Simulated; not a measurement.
# Structure optimisation: copper, hcp

Computed with DFT, RPBE, plane waves (420 eV) with PAW, scalar-relativistic. (PAW data from PBE, frozen cores regenerated.)

k-point mesh 14×14×8, Fermi-Dirac smearing 0.1 eV, no spin polarisation. Cell and atoms relax.

Starting structure:

```
Cu
1.0
     2.55616    0.00000    0.00000
    -1.27808    2.21370    0.00000
     0.00000    0.00000    4.17421
Cu
2
Direct
  0.33333 0.66667 0.25000
  0.66667 0.33333 0.75000
```

Q: What cell does the relaxation end in?

A: P6_3/mmc with a = 2.597 Å, c = 4.252 Å (c/a = 1.637); 12.42 Å³ per atom against 11.81 at the start (5.2 %).

Q: How much energy does the relaxation gain?

A: 12.6 meV per atom.

Cost: the RPBE relaxation behind this (2 atoms in its input) took 11 s of wall time on 2 threads of Arm Neoverse V1. The host was shared with other jobs. The program was a development build.
